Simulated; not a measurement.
A MoSe2 bilayer, stacking AA': a single-point calculation (LDA). Cell and atoms come from a relaxation with r2SCAN+rVV10.

Input file:
```yaml
crystal:
  lattice:
    - [3.3043263688, 0.0, 0.0]
    - [-1.6521631844, 2.8616305778, 0.0]
    - [0.0, 0.0, 44.2954452752]
  atoms:
    - { symbol: Mo, position: [0.3333333333, 0.6666666667, 0.2420160535] }
    - { symbol: Se, position: [0.6666666667, 0.3333333333, 0.2794492948] }
    - { symbol: Se, position: [0.6666666667, 0.3333333333, 0.204620459] }
    - { symbol: Mo, position: [0.6666666667, 0.3333333333, 0.3901031142] }
    - { symbol: Se, position: [0.3333333333, 0.6666666667, 0.4274987087] }
    - { symbol: Se, position: [0.3333333333, 0.6666666667, 0.3526698729] }
  periodic: [true, true, false]
kpoints:
  mp_grid: { grid: [12, 12, 1] }
  band_path:
    path:
      - [0.0, 0.0, 0.0]
      - [0.5, 0.0, 0.0]
      - [0.3333333333, 0.3333333333, 0.0]
      - [0.182292, 0.182292, 0.0]
    npoints: 1
hamiltonian:
  xc: lda
scf:
  occupations: { method: fixed }
  n_extra_bands: 5
output:
  forces: true
  stress: true
  eigenvalues: true
  write_density: true
  write_potential: true
  elf: true
  volumetric_format: npy
```

Command: `dft run input.yaml --threads 4 --pin off --max-ram 5529MiB --backend cpu --events-out ev --progress --plain --runs-dir out`. Wall time 5 s on 4 threads of Intel(R) Xeon(R) 6975P-C (Granite Rapids), with other jobs on the host; peak host memory 1 GiB.

The log, with set-up remarks and timings taken out:
```
scf.n_extra_bands = 5 over 46 filled bands (N_el = 92.0): the run solves 51 bands
Pseudopotential: Mo, paw, valence charge 14, recommended cutoff 420 eV (normal)
Pseudopotential: Se, paw, valence charge 16, recommended cutoff 420 eV (normal)
Functional definition: SPW92
Crystal: 6 atoms, lattice volume = 418.847 Å³
Basis set: ecut = 420 eV, 8333 PW (Γ)
Symmetry: 12 space group operations
Space group: P-3m1 (ITA 164)
k-points: 19 of 144
SCF iter   1: HF=-31222.928033 eV  Δρ=4.06e-3  dr2=1.43e-1
preconditioner: auto → Resta (q_TF=auto, 2.119 Å⁻¹)  ε∞=3.3  [insulator: Δε(μ)=1.180 eV  ℏωp=10.9 eV]
SCF iter   2: HF=-31222.933954 eV  Δρ=2.80e-3  dr2=1.59e-1
SCF iter   3: HF=-31222.921502 eV  Δρ=1.50e-3  dr2=6.64e-3
SCF iter   4: HF=-31222.921920 eV  Δρ=2.37e-4  dr2=6.04e-4
SCF iter   5: HF=-31222.921912 eV  Δρ=1.54e-4  dr2=2.08e-4
SCF iter   6: HF=-31222.921904 eV  Δρ=3.76e-5  dr2=1.23e-5
SCF iter   7: HF=-31222.921698 eV  Δρ=1.47e-5  dr2=2.33e-6
SCF iter   8: HF=-31222.921700 eV  Δρ=5.14e-6  dr2=2.27e-7
SCF iter   9: HF=-31222.921700 eV  Δρ=1.37e-6  dr2=2.57e-8
SCF 1 converged in 9 iterations: F = -31222.921700 eV  dr2 = 2.57e-8
WARN: The output density's exchange-correlation potential varies sharply where the density is thin. Do not read a vacuum level from v_tot or v_xc, or from such a field of the output density. […]
Free energy (F): -31222.921700 eV
Fermi energy:    -5.377233 eV
--- Forces (eV/Å), atoms counted from 1 ---
  atom   1  Mo      0.00000      0.00000    -0.00974
  atom   2  Se      0.00000      0.00000    -0.29378
  atom   3  Se      0.00000      0.00000      0.37702
  atom   4  Mo      0.00000      0.00000      0.00974
  atom   5  Se      0.00000      0.00000    -0.37702
  atom   6  Se      0.00000      0.00000      0.29378
--- 2D stress c σ (N/m, compression-positive) ---
       -6.503190       0.000000       0.000000
        0.000000      -6.503190       0.000000
        0.000000       0.000000       0.000000
  P = ½ c Tr σ = -6.5032 N/m
```

bands.tsv, columns around the gap (it counts bands from 0):
```tsv
# k_distance	band_41	band_42	band_43	band_44	band_45	band_46	band_47	band_48	band_49
# fermi_ev = -5.377233
# [0, 0, 0] at k_distance = 0.000000
# [0.5, 0, 0] at k_distance = 1.097833
# [0.3333333333, 0.3333333333, 0] at k_distance = 1.731667
# [0.182292, 0.182292, 0] at k_distance = 2.306078
# levels_relative_to = fermi_ev
0.000	-1.401	-1.382	-1.382	-0.615	0.000	2.636	2.636	2.667	2.667
1.098	-2.033	-0.938	-0.937	-0.901	-0.835	1.670	1.691	2.030	2.176
1.732	-3.138	-2.278	-2.278	-0.281	-0.192	1.245	1.245	2.118	2.601
2.306	-2.100	-1.305	-1.271	-0.935	-0.916	1.182	1.594	1.937	2.045
```
In order the rows are Γ, M, K, K–Γ (0.45).

Planar averages along the third cell vector, from rho_z.tsv and v_z.tsv (valence density with its augmentation; electrostatic potential energy of an electron):
```
z (Å)  ρ (e/Å³)  v_es (eV)
 3.99    0.0000       0.00
 5.46    0.0001       0.00
 6.20    0.0005      -0.01
 7.09    0.0072      -0.14
 7.83    0.0662      -1.34
 8.71    0.9393      -9.30
 9.45    0.9076     -10.50
10.34    0.9227     -18.19
11.22    0.7580     -15.91
11.96    0.8166     -10.53
12.85    0.6029      -8.75
13.58    0.0795      -1.50
14.47    0.0903      -1.75
15.36    1.2795      -9.58
16.09    0.6938     -10.58
16.98    1.0313     -19.67
17.72    0.8474     -17.16
18.60    1.0832     -10.44
19.34    0.7639      -9.08
20.23    0.0567      -1.14
21.11    0.0040      -0.08
21.85    0.0004      -0.01
22.89    0.0001       0.00
24.36    0.0000       0.00
26.13    0.0000       0.00
27.91    0.0000       0.00
35.44    0.0000       0.00
37.21    0.0000       0.00
38.68    0.0000       0.00
40.46    0.0000       0.00
41.93    0.0000       0.00
43.70    0.0000       0.00
```

LDA gives an indirect gap of 1.18 eV, from Γ to K–Γ (0.45 of the way from K); the least direct gap is 1.44 eV at K. Edges are sought over the mesh and the listed points. With the atoms held, the mean in-plane stress is -6.50 N/m (compression positive). The largest force is 0.38 eV/Å.

Simulation only: spin-unpolarised, and no claim that this is the phase found in nature.

Spin-orbit coupling is left out.
